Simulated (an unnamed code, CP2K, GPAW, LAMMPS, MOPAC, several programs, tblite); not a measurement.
# What cheap methods get right for LiBr, part 2 of 2

LiBr is computed with 12 methods, from the cheapest up to r2SCAN.

Several programs; a static lattice, no spin polarisation. The steps go on from the part before.

## Step 6: GFN1-xTB (tight binding, tblite 0.8.0)

The input, run.py:

```python
import json
from ase import Atoms
from ase.build import make_supercell
from ase.units import Bohr, GPa, Hartree
from tblite.interface import Calculator

atoms = Atoms(['Li', 'Br'],
              cell=[[0.0, 2.73956504, 2.73956504], [2.73956504, 0.0, 2.73956504], [2.73956504, 2.73956504, 0.0]],
              scaled_positions=[[0.0, 0.0, 0.0], [0.5, 0.5, 0.5]],
              pbc=True)
cluster = make_supercell(atoms, [[-2, 2, 2], [2, -2, 2], [2, 2, -2]])
calc = Calculator('GFN1-xTB', cluster.numbers, cluster.positions / Bohr, lattice=cluster.cell[:] / Bohr, periodic=cluster.pbc)
calc.set('temperature', 0.02 / Hartree)
calc.set('max-iter', 150)
res = calc.singlepoint()
levels = res.get('orbital-energies') * Hartree
nv = round(res.get('orbital-occupations').sum() / 2)
cells = len(cluster) // len(atoms)
out = {'energy_per_cell': res.get('energy') * Hartree / cells, 'homo': levels[nv - 1], 'lumo': levels[nv],
       'stress': (-res.get('virial') * Hartree / cluster.get_volume() / GPa).tolist(), 'charges': res.get('charges')[:len(atoms)].tolist(), 'electrons': 2 * nv / cells}
json.dump(out, open('results.json', 'w'))
for key, value in out.items():
    print(key, value)
```

Run with:

```bash
$ python run.py
```

Log:

```text
------------------------------------------------------------
  cycle        total energy    energy error   density error
------------------------------------------------------------
      1     -138.6048693373  -1.3834527E+02   5.2360228E-01
      2     -139.4258379191  -8.2096858E-01   3.2168528E-01
      3     -139.3586781470   6.7159772E-02   1.5657635E-01
      4     -139.6573051695  -2.9862702E-01   3.6766288E-03
      5     -139.6578343968  -5.2922734E-04   3.2382352E-04
      6     -139.6578349911  -5.9428419E-07   1.9955394E-04
      7     -139.6578365743  -1.5832042E-06   1.7949574E-06
      8     -139.6578365744  -1.1505108E-10   5.2640574E-08
------------------------------------------------------------

energy_per_cell -118.75885319858814
homo -11.048686047444944
lumo -8.915258743815254
stress [[-0.10792627059295763, -2.889984663500906e-14, -3.0350732858735477e-14], [-2.8900591549592333e-14, -0.10792627059291982, -1.8116600269091116e-14], [-3.04138709018207e-14, -1.810106254869876e-14, -0.10792627059299276]]
charges [0.16148397266558778, -0.16148303287735682]
electrons 8.0
```

Gap 2.13 eV; pressure -0.1 GPa. The 64 atoms of the cluster fold only a few k-points onto the zone centre, so gap and energy may not be converged in the cluster's size.

Further single points at scaled volumes (the reference cell, shape and fractional coordinates held; logs not shown):

```
volume (Å³/atom)  energy (meV/atom, from the lowest)
           18.09                                39.3
           19.33                                 8.2
           20.56                                 0.0
           21.79                                 8.0
           23.03                                27.4
```

A third-order Birch-Murnaghan fit gives V₀ = 20.50 Å³ an atom and B₀ = 35 GPa, with shape and fractional coordinates held.

## Step 7: GLLB-SC (model potential, GPAW 26.7.0)

GLLB-SC adds a derivative discontinuity to the Kohn-Sham gap; it has no energy to relax with.

The input, run.py:

```python
import json
from ase import Atoms
from gpaw import GPAW, PW, FermiDirac

atoms = Atoms(['Li', 'Br'],
              cell=[[0.0, 2.73956504, 2.73956504], [2.73956504, 0.0, 2.73956504], [2.73956504, 2.73956504, 0.0]],
              scaled_positions=[[0.0, 0.0, 0.0], [0.5, 0.5, 0.5]],
              pbc=True)
calc = GPAW(mode=PW(400), xc='GLLBSC', kpts={'size': (6, 6, 6), 'gamma': True},
            occupations=FermiDirac(0.02), maxiter=100, legacy_gpaw=True, txt='gpaw.txt')
atoms.calc = calc
res = {'energy': atoms.get_potential_energy(force_consistent=True)}
res['electrons'] = calc.get_number_of_electrons()
res['k'] = calc.get_ibz_k_points().tolist()
res['levels'] = [calc.get_eigenvalues(kpt=i).tolist() for i in range(len(res['k']))]
points = [[0.0, 0.0, 0.0], [0.5, 0.0, 0.5], [0.625, 0.25, 0.625], [0.375, 0.375, 0.75], [0.5, 0.5, 0.5], [0.5, 0.25, 0.75], [-0.083333, 0.0, 0.083333]]
bands = calc.fixed_density(kpts=points, symmetry='off', nbands=round(res['electrons']) // 2 + 6, convergence={'bands': -2}, txt='bands.txt')
res['points'] = [bands.get_eigenvalues(kpt=i).tolist() for i in range(len(points))]
homo, lumo = bands.get_homo_lumo()
potential = calc.hamiltonian.xc.response.calculate_discontinuity_potential(homo, lumo)
res['discontinuity'] = bands.hamiltonian.xc.response.calculate_discontinuity(potential)
json.dump(res, open('results.json', 'w'))
print('free energy (eV):', round(res['energy'], 5))
```

Run with:

```bash
$ python run.py
```

Log, cut to the lines that bear on the results:

```text
[...]
  mode: {ecut: 400.0,
[...]
    cutoffs:
[...]
  Cutoff energy: 400.000 eV
[...]
  Total Charge: 0.000000
[...]
Number of atoms: 2
[...]
Number of bands in calculation: 8
Number of valence electrons: 8
[...]
iter:   1    -6.575657
[...]
iter:  15    -6.881809c  -7.69c -4.70c
Converged after 15 iterations.
Dipole moment: (-0.000000, -0.000000, -0.000000) |e|*Ang
Energy contributions relative to reference atoms: (reference = -71055.545848)
Kinetic:        +27.488915
Potential:      -26.034879
External:        +0.000000
XC:              -8.398336
Entropy (-ST):   -0.000000
Local:           +0.062491
SIC:             +0.000000
--------------------------
Free energy:     -6.881809
Extrapolated:    -6.881809
GLLBSC response reference energy: -1.07708 eV (from HOMO)
[...]
 Kpt  Band  Eigenvalues  Occupancy
  0     2     -1.07756    2.00000
  0     3     -1.07756    2.00000
  0     4      4.80651    0.00000
  0     5     13.38518    0.00000
  1     2     -1.38141    2.00000
  1     3     -1.38141    2.00000
  1     4      6.07892    0.00000
  1     5      9.19446    0.00000
Fermi level: 0.04694
Gap: 5.884 eV
Transition (v -> c):
  (s=0, k=0, n=3, [0.00, 0.00, 0.00]) -> (s=0, k=0, n=4, [0.00, 0.00, 0.00])
No difference between direct/indirect transitions
free energy (eV): -6.88181
```

Kohn-Sham gap 5.88 eV; with the derivative discontinuity of 2.49 eV the gap is 8.37 eV.

## Step 8: PBE (plane waves, the unnamed code)

The input, input.yaml:

```yaml
crystal:
  lattice:
    - [0.0, 2.7395650384, 2.7395650384]
    - [2.7395650384, 0.0, 2.7395650384]
    - [2.7395650384, 2.7395650384, 0.0]
  atoms:
    - { symbol: Li, position: [0.0, 0.0, 0.0] }
    - { symbol: Br, position: [0.5, 0.5, 0.5] }
kpoints:
  mp_grid: { grid: [8, 8, 8] }
  band_path:
    path:
      - [0.0, 0.0, 0.0]
      - [0.5, 0.0, 0.5]
      - [0.625, 0.25, 0.625]
      - [0.375, 0.375, 0.75]
      - [0.5, 0.5, 0.5]
      - [0.5, 0.25, 0.75]
      - [-0.083333, 0.0, 0.083333]
    npoints: 1
hamiltonian:
  xc: pbe
scf:
  occupations: { method: fixed }
  n_extra_bands: 4
output:
  forces: true
  stress: true
  eigenvalues: true
```

Run with:

```bash
$ dft run input.yaml --threads 2 --pin off --max-ram 2764MiB --backend cpu --events-out ev --progress --plain --runs-dir out
```

Log:

```text
Warning: RAYON_NUM_THREADS=2 ignored (pool sized by the plan → 2); use --threads N
scf.n_extra_bands = 4 over 5 filled bands (N_el = 10.0): the run solves 9 bands
Engine: dft, aarch64-unknown-linux-gnu
Pseudopotentials: kind: paw
Pseudopotential: Li, paw, valence charge 3, recommended cutoff 420 eV (normal), Li.paw
Pseudopotential: Br, paw, valence charge 7, recommended cutoff 420 eV (normal), Br.paw
Functional definition: PBE
  parameter kappa = 0.804
  parameter beta = 0.06672455060314922
  exchange = pbe_x(kappa = kappa, mu = beta*pi^2/3)
  correlation = pbe_c(beta = beta)
Crystal: 2 atoms, lattice volume = 41.122 Å³
Basis set: ecut = 420 eV, 821 PW (Γ), exchange–correlation on 54×54×54 points (8 copies of the dense FFT grid, shifted against one another)
Bands: 9, of which v1, the nominal top of the filled ones, is band 5 counted from 1 (4 counted from 0)
Symmetry: 48 space group operations
Space group: Fm-3m (ITA 225), of the structure as read, at distance tolerance 3.5e-5 Å
k-points: 29 of 512
Non-local potential: Li, projectors of the file, l = 0: 3, l = 1: 2, l = 2: 1
Non-local potential: Br, projectors of the file, l = 0: 2, l = 1: 2, l = 2: 2
PAW form: soft (Blöchl's): semilocal exchange-correlation on the pseudo side does not see the compensation charge
PAW one-centre angular grid: Li, 110 points (default); XC on 64 Gauss nodes
PAW one-centre angular grid: Br, 110 points (default); XC on 64 Gauss nodes
Initial density: superposition of atomic densities (neutral atoms: chi_scale 0, normalization atom), corrected by the library's trained network
Initial wavefunctions: pseudopotential atomic-orbital guess
Functional: x = pbe(κ = 0.804, μ = 0.2195149727645171), c = pbe(β = 0.06672455060314922)
SCF iter   1: F=—  HF=-2990.958421 eV  |F-HF|=—  |Δ(HF+E_count)|=         —  Δρ=3.73e-4  dr2=9.37e-5  ethr=1.77e-3  ⟨swp⟩=5.7  Hψ=1628  notcnv=0  defer=52
preconditioner: auto → none  [insulator: Δε(μ)=4.988 eV  Ē_g=12.980 eV  n_scr=8 (ndim 8)  ℏωp=16.4 eV  f_vac=0.000  ε∞_Penn≈2.6]
SCF iter   2: F=—  HF=-2990.958413 eV  |F-HF|=—  |Δ(HF+E_count)|=   8.03e-6  Δρ=1.55e-4  dr2=1.46e-5  ethr=9.37e-7  ⟨swp⟩=3.1  Hψ=754  notcnv=0  defer=55
SCF iter   3: F=—  HF=-2990.958409 eV  |F-HF|=—  |Δ(HF+E_count)|=   4.07e-6  Δρ=6.12e-5  dr2=1.75e-6  ethr=1.46e-7  ⟨swp⟩=2.0  Hψ=379  notcnv=0  defer=56
SCF iter   4: F=—  HF=-2990.958409 eV  |F-HF|=—  |Δ(HF+E_count)|=   7.98e-8  Δρ=5.07e-5  dr2=1.76e-6  ethr=1.75e-8  ⟨swp⟩=2.0  Hψ=377  notcnv=0  defer=56
SCF iter   5: F=—  HF=-2990.958409 eV  |F-HF|=—  |Δ(HF+E_count)|=   3.46e-7  Δρ=3.12e-5  dr2=6.53e-7  ethr=1.75e-8  ⟨swp⟩=1.0  Hψ=261  notcnv=0  defer=55
SCF iter   6: F=-2990.958409 eV  HF=-2990.958409 eV  |F-HF|=5.27e-8  |Δ(HF+E_count)|=   1.90e-7  Δρ=1.09e-5  dr2=7.74e-8  ethr=1.00e-9  ⟨swp⟩=7.3  Hψ=1615  notcnv=0
SCF 1 converged in 6 iterations: F = -2990.958409 eV  dr2 = 7.74e-8
NSCF: frozen V_eff on 7 k-points
SCF converged after 6 iterations
Free energy (F): -2990.958409 eV
Harris-Foulkes:  -2990.958409 eV  (|F-HF|=5.27e-8)
Internal energy: -2990.958409 eV  (E = F + TS)
E sigma→0 (E₀):  -2990.958409 eV
Fermi energy:    2.146255 eV
--- Per-component energies (eV) ---
  E_band       = -101.269439
  E_kinetic    = 155.765928
  E_local      = -309.865086  (includes V_loc(G=0)·N_el)
  E_nonlocal   = 37.135634
  E_hartree    = 79.215334
  E_xc         = -276.006191
  E_vxc        = -118.397702  (∫ρ·V_xc dr)
  E_paw        = -2267.628368  (= ΣΔE_a)
  E_vpaw       = -24.342073  (= ΣTr[D̂ρ^β])
  E_aug_tail   = 0.000011  (compensation charges beyond the density's cutoff)
  E_ewald      = -409.575671
  E_smearing   = -0.000000  (= −TS)
  E_closure    = -0.000000  (closes the sum)
  Σ components = -2990.958409   (vs F -2990.958409, Δ=0.00e0)
--- Forces (eV/Å), atoms counted from 1 ---
  atom   1  Li    -0.00000000     0.00000000    -0.00000000
  atom   2  Br     0.00000000     0.00000000     0.00000000
  max |Σ_I F_I| component: 8.23e-30 eV/Å
--- Stress (GPa, compression-positive) ---
        0.464808       0.000000       0.000000
       -0.000000       0.464808       0.000000
        0.000000      -0.000000       0.464808
  P = ⅓ Tr σ = 0.4648 GPa (4.648 kbar)
--- Band table (eV; the first three rows and the last of 29) ---
  k-point 0: bands = ["-42.2227", "-11.3270", "2.1463", "2.1463", "2.1463", "7.1371", "12.6693", "12.6693", "12.6693"]
  k-point 1: bands = ["-42.2225", "-11.2619", "1.5519", "2.1031", "2.1031", "7.6658", "11.9287", "12.4929", "12.4929"]
  k-point 2: bands = ["-42.2221", "-11.0970", "0.4433", "2.0049", "2.0049", "8.1505", "11.3591", "11.3591", "11.9344"]
  k-point 28: bands = ["-42.2212", "-10.6492", "-0.0350", "-0.0350", "0.9849", "10.1983", "10.7420", "11.6352", "11.6352"]
```

It took 0.7 s on 2 threads of Arm Neoverse V1, shared host; peak memory 0.26 GiB.

Gap 4.99 eV; pressure 0.5 GPa.

An earlier relaxation at this level, not shown, gives 20.91 Å³ an atom.

Further single points at scaled volumes (its own cell, shape and fractional coordinates held; logs not shown):

```
volume (Å³/atom)  energy (meV/atom, from the lowest)
           19.66                                 6.9
           20.28                                 1.7
           20.91                                 0.0
           21.54                                 1.4
           22.16                                 5.3
```

A third-order Birch-Murnaghan fit gives V₀ = 20.93 Å³ an atom and B₀ = 26 GPa, with shape and fractional coordinates held.

## Step 9: r2SCAN (plane waves, the unnamed code)

Edit input.yaml of step 8 so:

```diff
@@ -21,3 +21,3 @@
 hamiltonian:
-  xc: pbe
+  xc: r2scan
 scf:
```

Run with:

```bash
$ dft run input.yaml --threads 2 --pin off --max-ram 2764MiB --backend cpu --events-out ev --progress --plain --runs-dir out
```

Log:

```text
Warning: RAYON_NUM_THREADS=2 ignored (pool sized by the plan → 2); use --threads N
scf.n_extra_bands = 4 over 5 filled bands (N_el = 10.0): the run solves 9 bands
[... 2 set-up lines as earlier in the session ...]
Pseudopotential: Li, paw, valence charge 3, recommended cutoff 500 eV (meta_gga), Li.paw
Pseudopotential: Br, paw, valence charge 7, recommended cutoff 500 eV (meta_gga), Br.paw
Functional definition: r2SCAN
  parameter k0 = 0.174
  parameter k1 = 0.065
  parameter a1 = 4.9479
  exchange = r2scan_x(k0 = k0, k1 = k1, a1 = a1)
  correlation = r2scan_c
Crystal: 2 atoms, lattice volume = 41.122 Å³
Basis set: ecut = 500 eV, 1037 PW (Γ), exchange–correlation on 120×120×120 points (64 copies of the dense FFT grid, shifted against one another)
Bands: 9, of which v1, the nominal top of the filled ones, is band 5 counted from 1 (4 counted from 0)
[... 2 set-up lines as earlier in the session ...]
k-points: 29 of 512
[... 3 set-up lines as earlier in the session ...]
PAW frozen core: Br, regenerated for the run's functional (the file was generated under x = pbe(κ = 0.804, μ = 0.2195149727645171), c = pbe(β = 0.06672455060314922))
PAW one-centre angular grid: Li, 302 points (default); XC on 327 of its mesh's 2665 points in the sphere
PAW one-centre angular grid: Br, 302 points (default); XC on 160 Gauss nodes
[... 2 set-up lines as earlier in the session ...]
Functional: x = r2scan, c = r2scan; τ floored in thin density (d = 2e-4 eV/Å³)
SCF iter   1: F=—  HF=-3001.445430 eV  |F-HF|=—  |Δ(HF+E_count)|=         —  Δρ=2.34e-3  dr2=2.75e-3  dr2_τ=2.79e-3  ethr=1.77e-3  ⟨swp⟩=6.0  Hψ=1712  notcnv=0  defer=51
preconditioner: auto → none  [insulator: Δε(μ)=5.881 eV  Ē_g=14.002 eV  n_scr=8 (ndim 8)  ℏωp=16.4 eV  f_vac=0.000  ε∞_Penn≈2.4]
SCF iter   2: F=—  HF=-3001.463530 eV  |F-HF|=—  |Δ(HF+E_count)|=   1.81e-2  Δρ=1.15e-3  dr2=5.02e-4  dr2_τ=2.67e-5  ethr=2.75e-5  ⟨swp⟩=3.0  Hψ=730  notcnv=0  defer=54
SCF iter   3: F=—  HF=-3001.463724 eV  |F-HF|=—  |Δ(HF+E_count)|=   1.94e-4  Δρ=1.33e-4  dr2=3.88e-6  dr2_τ=1.99e-6  ethr=5.02e-6  ⟨swp⟩=3.0  Hψ=469  notcnv=0  defer=53
SCF iter   4: F=—  HF=-3001.463734 eV  |F-HF|=—  |Δ(HF+E_count)|=   1.03e-5  Δρ=1.79e-5  dr2=4.63e-8  dr2_τ=9.75e-9  ethr=3.88e-8  ⟨swp⟩=2.0  Hψ=406  notcnv=0  defer=49
iter 5 did not close the SCF: its close was put off for the readings that it lacked (scf_convergence_deferred on its scf_iter line)
SCF iter   5: F=-3001.463735 eV  HF=-3001.463735 eV  |F-HF|=1.73e-9  |Δ(HF+E_count)|=   1.19e-7  Δρ=2.62e-6  dr2=8.37e-10  dr2_τ=3.15e-10  ethr=4.63e-10  ⟨swp⟩=2.0  Hψ=406  notcnv=0  defer=49
SCF iter   6: F=-3001.463735 eV  HF=-3001.463735 eV  |F-HF|=4.55e-13  |Δ(HF+E_count)|=   1.88e-9  Δρ=1.00e-7  dr2=3.86e-12  dr2_τ=6.45e-13  ethr=8.37e-12  ⟨swp⟩=4.9  Hψ=1369  notcnv=0
SCF 1 converged in 6 iterations: F = -3001.463735 eV  dr2 = 3.86e-12
NSCF: frozen V_eff on 7 k-points
SCF converged after 6 iterations
Free energy (F): -3001.463735 eV
Harris-Foulkes:  -3001.463735 eV  (|F-HF|=4.55e-13)
Internal energy: -3001.463735 eV  (E = F + TS)
E sigma→0 (E₀):  -3001.463735 eV
Fermi energy:    1.779515 eV
--- Per-component energies (eV) ---
  E_band       = -108.439010
  E_kinetic    = 156.668432
  E_local      = -310.585828  (includes V_loc(G=0)·N_el)
  E_nonlocal   = 36.733647
  E_hartree    = 79.735489
  E_xc         = -262.309648
  E_vxc        = -130.867164  (∫ρ·V_xc dr)
  E_paw        = -2291.971868  (= ΣΔE_a)
  E_vpaw       = -26.571758  (= ΣTr[D̂ρ^β])
  E_aug_tail   = -0.000094  (compensation charges beyond the density's cutoff)
  E_vtau       = 6.712759  (kinetic-family band-sum trace: ∫τ·v_τ [+ j·A + Jᵃ·Aᵃ] dr)
  E_ewald      = -409.575671
  E_core_change = -0.158194  (= ΣΔE_core)
  E_smearing   = -0.000000  (= −TS)
  E_closure    = -0.000000  (closes the sum)
  Σ components = -3001.463735   (vs F -3001.463735, Δ=0.00e0)
--- Forces (eV/Å), atoms counted from 1 ---
  atom   1  Li    -0.00000000     0.00000000     0.00000000
  atom   2  Br     0.00000000    -0.00000000    -0.00000000
  max |Σ_I F_I| component: 8.26e-30 eV/Å
--- Stress (GPa, compression-positive) ---
        0.014417      -0.000000       0.000000
       -0.000000       0.014417       0.000000
        0.000000       0.000000       0.014417
  P = ⅓ Tr σ = 0.0144 GPa (0.144 kbar)
--- Band table (eV; the first three rows and the last of 29) ---
  k-point 0: bands = ["-43.8694", "-12.1580", "1.7795", "1.7795", "1.7795", "7.6585", "13.0158", "13.0158", "13.0158"]
  k-point 1: bands = ["-43.8693", "-12.0894", "1.1981", "1.7337", "1.7337", "8.1784", "12.3180", "12.9371", "12.9371"]
  k-point 2: bands = ["-43.8689", "-11.9155", "0.0794", "1.6291", "1.6291", "8.6287", "11.8334", "11.8334", "12.4119"]
  k-point 28: bands = ["-43.8680", "-11.4443", "-0.4160", "-0.4160", "0.6051", "10.6256", "11.2994", "12.0433", "12.0433"]
```

Run time: 1.6 s. Hardware: 2 threads of Arm Neoverse V1, shared host; peak memory 0.38 GiB.

Gap 5.88 eV; pressure 0.0 GPa.

An earlier relaxation at this level, not shown, gives 20.56 Å³ an atom.

Further single points at scaled volumes (its own cell, shape and fractional coordinates held; logs not shown):

```
volume (Å³/atom)  energy (meV/atom, from the lowest)
           19.33                                 7.4
           19.94                                 1.8
           20.56                                 0.0
           21.18                                 1.5
           21.79                                 5.7
```

A third-order Birch-Murnaghan fit gives V₀ = 20.58 Å³ an atom and B₀ = 28 GPa, with shape and fractional coordinates held.

## Step 10: The ladder

Run the same way but not shown above: GFN2-xTB (tblite), PBE/DZVP, PBE/single-zeta, PBE/SZV, coarse PBE.

Gap and time are those of the single point on the reference cell; the volume comes from each method's relaxation, or else from its energy curve; the modulus is at fixed shape. Times are rough (shared host). GLLB-SC's gap includes its derivative discontinuity.

```
           method                 kind  gap (eV)  volume (Å³/atom)  B₀ (GPa)  atoms computed  CPU time
       ffield.eim          force field         –             20.73       236               2         –
              PM6       semi-empirical     10.27                 –         –              64         –
              PM7       semi-empirical     12.05             20.54        39              64         –
GFN1-xTB (tblite)        tight binding      2.13             20.50        35              64         –
GFN2-xTB (tblite)        tight binding      7.32                 –         –              64         –
         PBE/DZVP          small basis      4.94             21.15        26               2         –
  PBE/single-zeta          small basis      4.29                 –         –               2         –
          PBE/SZV          small basis      4.51                 –         –               2         –
       coarse PBE  low cutoff and mesh      5.02                 –         –               2    0.55 s
          GLLB-SC      model potential      8.37                 –         –               2         –
              PBE          plane waves      4.99             20.91        26               2     1.2 s
           r2SCAN          plane waves      5.88             20.56        28               2     2.9 s
```

## Step 11: Outcome

The summary covers parts 1 to 2.

| quantity | value |
| --- | --- |
| r2SCAN | gap 5.88 eV, 20.56 Å³/atom, B₀ 28 GPa |
| gap: nearest and farthest of the other methods | coarse PBE (-0.86 eV), PM7 (+6.18 eV) |
| volume: nearest and farthest of the other methods | PM7 (-0.1 %), PBE/DZVP (+2.9 %) |
| bulk modulus: nearest and farthest of the other methods | PBE/DZVP (-8 %), ffield.eim (+745 %) |

**Reading.** For the gap, of the 9 methods compared (full PBE left aside), coarse PBE comes nearest to r2SCAN and PM7 is farthest. For the volume, of the 4 methods compared (full PBE left aside), PM7 comes nearest to r2SCAN and PBE/DZVP is farthest. For the bulk modulus, of the 4 methods compared (full PBE left aside), PBE/DZVP comes nearest to r2SCAN and ffield.eim is farthest. A minimal basis or a coarse cutoff and mesh shifts results by its own error, so closeness to r2SCAN can be chance. Cluster runs see only the k-points that fold onto the zone centre, so their gaps can miss the band edges. GLLB-SC is compared with its derivative discontinuity added. No volume is given for PM6, GFN2-xTB (tblite), PBE/single-zeta, PBE/SZV, coarse PBE, which can hide a larger miss. r2SCAN is a yardstick, not the truth: it usually gives gaps below the measured ones.
